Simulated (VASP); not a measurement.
# LiH, response to an epitaxial strain: which settings are enough?

LiH, Fm-3m (no. 225), 8 atoms in the cell. PBE, relaxations at fixed in-plane lattice; PAW potentials Li_sv, H (PBE set). VASP 6.6.1.

Wanted: D ln c / d ln a, c relaxed at each in-plane lattice within 0.03 d ln c / d ln a; biaxial modulus within 3 %.

D ln c / d ln a, c relaxed at each in-plane lattice: «no result» marks runs set aside, mostly because c didn't follow the strain when the relaxation stopped at once.

The series start from Cutoff ENCUT (eV): 700; k mesh: 4 × 4 × 4; EDIFFG: -0.002; Largest in-plane strain: 0.02. Each series keeps the choices made before it, and each single choice may use up half of a tolerance. Times cover all steps of a run.

## Cutoff ENCUT (eV)

| Cutoff ENCUT (eV) | D ln c / d ln a, c relaxed at each in-plane lattice (d ln c / d ln a) | Biaxial modulus (GPa) |
|---|---|---|
| 400 | -0.133 | 106.9 |
| 450 | -0.280 | 100.7 |
| 500 | -0.292 | 92.9 |
| 550 | -0.321 | 92.71 |
| 600 | -0.314 | 93.54 |
| 700 | -0.314 | 92.61 |
| 800 | -0.321 | 91.98 |
| 900 (reference) | -0.326 | 91.9 |

Chosen: 700, the loosest value from which every tighter one stays within half of the tolerance.

## k mesh

| k mesh | D ln c / d ln a, c relaxed at each in-plane lattice (d ln c / d ln a) | Biaxial modulus (GPa) |
|---|---|---|
| 2 × 2 × 2 | -0.516 | 77.4 |
| 3 × 3 × 3 | -0.351 | 89.98 |
| 4 × 4 × 4 | -0.314 | 92.61 |
| 6 × 6 × 6 | -0.299 | 93.54 |
| 8 × 8 × 8 (reference) | -0.296 | 93.63 |

Chosen: 6 × 6 × 6.

## EDIFFG

| EDIFFG | D ln c / d ln a, c relaxed at each in-plane lattice (d ln c / d ln a) | Biaxial modulus (GPa) | Time (s) |
|---|---|---|---|
| -0.05 | no result | no result | 81 |
| -0.02 | no result | no result | 92 |
| -0.01 | -0.220 | 94.58 | 104 |
| -0.005 | -0.261 | 94.01 | 115 |
| -0.002 | -0.299 | 93.54 | 126 |
| -0.0005 (reference) | -0.299 | 93.54 | 140 |

Chosen: -0.002.

## Largest in-plane strain

| Largest in-plane strain | D ln c / d ln a, c relaxed at each in-plane lattice (d ln c / d ln a) | Biaxial modulus (GPa) |
|---|---|---|
| 0.03 | -0.298 | 94.2 |
| 0.02 | -0.299 | 93.54 |
| 0.01 (reference) | -0.289 | 93.31 |
| 0.005 | no result | no result |

Chosen: 0.03, the loosest value from which every tighter one stays within half of the tolerance (runs without a result left aside).

## All choices together

| Input | D ln c / d ln a, c relaxed at each in-plane lattice (d ln c / d ln a) | Biaxial modulus (GPa) |
|---|---|---|
| only the atoms relax, so c stays (naive) | 0.000 | 96.78 |
| chosen settings | -0.298 | 94.2 |
| reference settings throughout | -0.307 | 92.63 |

The tolerance is met.

## The input

INCAR.step1:
```
SYSTEM = LiH
PREC = Accurate ; ENCUT = 700
EDIFF = 1E-8 ; ISMEAR = 0
SIGMA = 0.05 ; LREAL = .FALSE.
LASPH = .TRUE. ; NELM = 100
ALGO = Normal ; LWAVE = .FALSE.
LCHARG = .FALSE. ; IBRION = 2
NSW = 60 ; ISIF = 3
EDIFFG = -0.002 ; POTIM = 0.5
KPAR = 4
```

INCAR.step2, as INCAR.step1 but for:
```
+ LATTICE_CONSTRAINTS = .FALSE. .FALSE. .TRUE.
```

KPOINTS:
```
Automatic mesh
0
Gamma
  6 6 6
  0 0 0
```

POSCAR.step1:
```
LiH
1.0
    4.0735000000      0.0000000000      0.0000000000
    0.0000000000      4.0735000000      0.0000000000
    0.0000000000      0.0000000000      4.0735000000
Li H
4 4
Direct
    0.0000000000      0.0000000000      0.0000000000
    0.0000000000      0.5000000000      0.5000000000
    0.5000000000      0.0000000000      0.5000000000
    0.5000000000      0.5000000000      0.0000000000
    0.5000000000      0.0000000000      0.0000000000
    0.5000000000      0.5000000000      0.5000000000
    0.0000000000      0.0000000000      0.5000000000
    0.0000000000      0.5000000000      0.0000000000
```

POSCAR.step2:
```
LiH
1.0
    3.9995902681      0.0000000000      0.0000000000
    0.0000000000      3.9995902681      0.0000000000
    0.0000000000      0.0000000000      3.9995902681
Li H
4 4
Direct
    0.0000000000      0.0000000000      0.0000000000
    0.0000000000      0.5000000000      0.5000000000
    0.5000000000      0.0000000000      0.5000000000
    0.5000000000      0.5000000000      0.0000000000
    0.5000000000      0.0000000000      0.0000000000
    0.5000000000      0.5000000000      0.5000000000
    0.0000000000      0.0000000000      0.5000000000
    0.0000000000      0.5000000000      0.0000000000
```

POSCAR.step4:
```
LiH
1.0
    3.8796025600      0.0000000000      0.0000000000
    0.0000000000      3.8796025600      0.0000000000
    0.0000000000      0.0000000000      3.9995902681
Li H
4 4
Direct
    0.0000000000      0.0000000000      0.0000000000
    0.0000000000      0.5000000000      0.5000000000
    0.5000000000      0.0000000000      0.5000000000
    0.5000000000      0.5000000000      0.0000000000
    0.5000000000      0.0000000000      0.0000000000
    0.5000000000      0.5000000000      0.5000000000
    0.0000000000      0.0000000000      0.5000000000
    0.0000000000      0.5000000000      0.0000000000
```

POSCAR.step6:
```
LiH
1.0
    3.9395964140      0.0000000000      0.0000000000
    0.0000000000      3.9395964140      0.0000000000
    0.0000000000      0.0000000000      3.9995902681
Li H
4 4
Direct
    0.0000000000      0.0000000000      0.0000000000
    0.0000000000      0.5000000000      0.5000000000
    0.5000000000      0.0000000000      0.5000000000
    0.5000000000      0.5000000000      0.0000000000
    0.5000000000      0.0000000000      0.0000000000
    0.5000000000      0.5000000000      0.5000000000
    0.0000000000      0.0000000000      0.5000000000
    0.0000000000      0.5000000000      0.0000000000
```

POSCAR.step8:
```
LiH
1.0
    4.0595841221      0.0000000000      0.0000000000
    0.0000000000      4.0595841221      0.0000000000
    0.0000000000      0.0000000000      3.9995902681
Li H
4 4
Direct
    0.0000000000      0.0000000000      0.0000000000
    0.0000000000      0.5000000000      0.5000000000
    0.5000000000      0.0000000000      0.5000000000
    0.5000000000      0.5000000000      0.0000000000
    0.5000000000      0.0000000000      0.0000000000
    0.5000000000      0.5000000000      0.5000000000
    0.0000000000      0.0000000000      0.5000000000
    0.0000000000      0.5000000000      0.0000000000
```

POSCAR.step10:
```
LiH
1.0
    4.1195779761      0.0000000000      0.0000000000
    0.0000000000      4.1195779761      0.0000000000
    0.0000000000      0.0000000000      3.9995902681
Li H
4 4
Direct
    0.0000000000      0.0000000000      0.0000000000
    0.0000000000      0.5000000000      0.5000000000
    0.5000000000      0.0000000000      0.5000000000
    0.5000000000      0.5000000000      0.0000000000
    0.5000000000      0.0000000000      0.0000000000
    0.5000000000      0.5000000000      0.5000000000
    0.0000000000      0.0000000000      0.5000000000
    0.0000000000      0.5000000000      0.0000000000
```

Commands (each step's output is kept before the next begins):
```
cat potpaw_PBE.64/Li_sv/POTCAR potpaw_PBE.64/H/POTCAR > POTCAR
cp INCAR.step1 INCAR
cp POSCAR.step1 POSCAR
mpirun -np 4 vasp_std > vasp.out
# POSCAR: the relaxed cell with a and b scaled by 1
cp INCAR.step2 INCAR
cp POSCAR.step2 POSCAR
mpirun -np 4 vasp_std > vasp.out
cp CONTCAR POSCAR
mpirun -np 4 vasp_std > vasp.out
# POSCAR: the relaxed cell with a and b scaled by 0.97
cp POSCAR.step4 POSCAR
mpirun -np 4 vasp_std > vasp.out
cp CONTCAR POSCAR
mpirun -np 4 vasp_std > vasp.out
# POSCAR: the relaxed cell with a and b scaled by 0.985
cp POSCAR.step6 POSCAR
mpirun -np 4 vasp_std > vasp.out
cp CONTCAR POSCAR
mpirun -np 4 vasp_std > vasp.out
# POSCAR: the relaxed cell with a and b scaled by 1.015
cp POSCAR.step8 POSCAR
mpirun -np 4 vasp_std > vasp.out
cp CONTCAR POSCAR
mpirun -np 4 vasp_std > vasp.out
# POSCAR: the relaxed cell with a and b scaled by 1.03
cp POSCAR.step10 POSCAR
mpirun -np 4 vasp_std > vasp.out
cp CONTCAR POSCAR
mpirun -np 4 vasp_std > vasp.out
```

The chosen input took VASP 6.6.1 141 s on 4 cores (AMD EPYC 9R45 (Zen 5)), a shared host.

## An input that fails: the whole cell relaxes, so the strain is gone

It runs to its end, but against the unchanged starting input it is off by 0.311 d ln c / d ln a in the D ln c / d ln a, c relaxed at each in-plane lattice, 99 % in the biaxial modulus.

Changes against the starting input:
```
(steps 2 and 3 and 4 and 5 and 6 and 7 and 8 and 9 and 10 and 11)
- LATTICE_CONSTRAINTS = .FALSE. .FALSE. .TRUE.
```
